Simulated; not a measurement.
Level of theory: DFT PBE, scalar-relativistic, plane waves, PAW. Cutoff 420 eV, Γ-centred meshes of about 0.25 Å⁻¹ or finer for metals and 0.3 Å⁻¹ for insulators (2π included), Gaussian smearing. No spin polarisation.

Relaxed structures of Sn₂C₃, with energies over the first row. Coordination counts C atoms around Sn (those within 1.25 times the shortest such distance or 1.15 times the sum of covalent radii; a plus sign parts nearer from farther groups; the shortest distance is added where it is long for a bond; a slash parts the counts of unlike sites).

```tsv
#	form	sites	V (Å³/atom)	coordination	ΔE (meV/atom)
1	P-3m1	Sn 2c, 2d; C 6g	22.4	Sn 6+6 from 4.6 Å/24 from 6.4 Å	0
2	Pnnm	Sn 4g; C 2a, 4g	18.0	Sn 3	727
```

A further structure, relaxed alike:

```cif
data_structure
_symmetry_space_group_name_H-M 'P 1'
_symmetry_Int_Tables_number 1
_cell_length_a 7.1374
_cell_length_b 7.1374
_cell_length_c 7.1374
_cell_angle_alpha 56.887
_cell_angle_beta 56.887
_cell_angle_gamma 56.887
_cell_volume 238.63
loop_
_atom_site_label
_atom_site_type_symbol
_atom_site_fract_x
_atom_site_fract_y
_atom_site_fract_z
_atom_site_occupancy
Sn1 Sn 0.49053 0.49053 0.49053 1
Sn2 Sn 0.54456 0.02600 0.54456 1
Sn3 Sn 0.02600 0.54456 0.54456 1
Sn4 Sn 0.54456 0.54456 0.02600 1
C1 C 0.77785 0.98506 0.19148 1
C2 C 0.98506 0.19148 0.77785 1
C3 C 0.19148 0.77785 0.98506 1
C4 C 0.19148 0.98506 0.77785 1
C5 C 0.77785 0.19148 0.98506 1
C6 C 0.98506 0.77785 0.19148 1
```

Question: Where does it fall in the ranking, and at what energy?

Answer: It falls between rows 1 and 2, 570 meV/atom above row 1, with space group R3m (No. 160) and 23.9 Å³/atom. Counting C atoms around Sn, this cell has Sn 2/12 from 4.0 Å and row 1 has Sn 6+6 from 4.6 Å/24 from 6.4 Å. This cell holds C–C units of three or more atoms (shortest 1.40 Å); row 1 holds C–C nets (shortest 1.41 Å). Around Sn on a site of symmetry 3m lie 3 Sn at 2.94 Å; Sn on a site of symmetry m has 2 C at 2.21 Å and 1 Sn at 2.94 Å; C is surrounded by 2 C at 1.40–1.41 Å and 1 Sn at 2.21 Å.

Even the lowest cell shown lies +0.15 eV/atom against the elements' standard structures at this level. Weakly bound directions are ill-defined at this level, which has no dispersion term (P-3m1, R3m), and this can change margins and order among such cells. With atoms moved at random, row 1 came back. Row 2 and the further cell had no clear such test and can be saddle points. Some candidate types were left out of the draw beforehand, so a known form may be missing.

Timing: 3 of the runs behind this (PBE cell relaxation; inputs of 10 atoms) took 8.8 to 18 min of wall time each, on one thread of Intel Xeon at 2.5 GHz (Skylake/Cascade Lake). Launch command: `dft run input.yaml --threads 1 --pin off --max-ram 2560MiB --backend cpu --events-out ev --progress --plain --runs-dir out`. The hosts were shared, and the program was a development build.
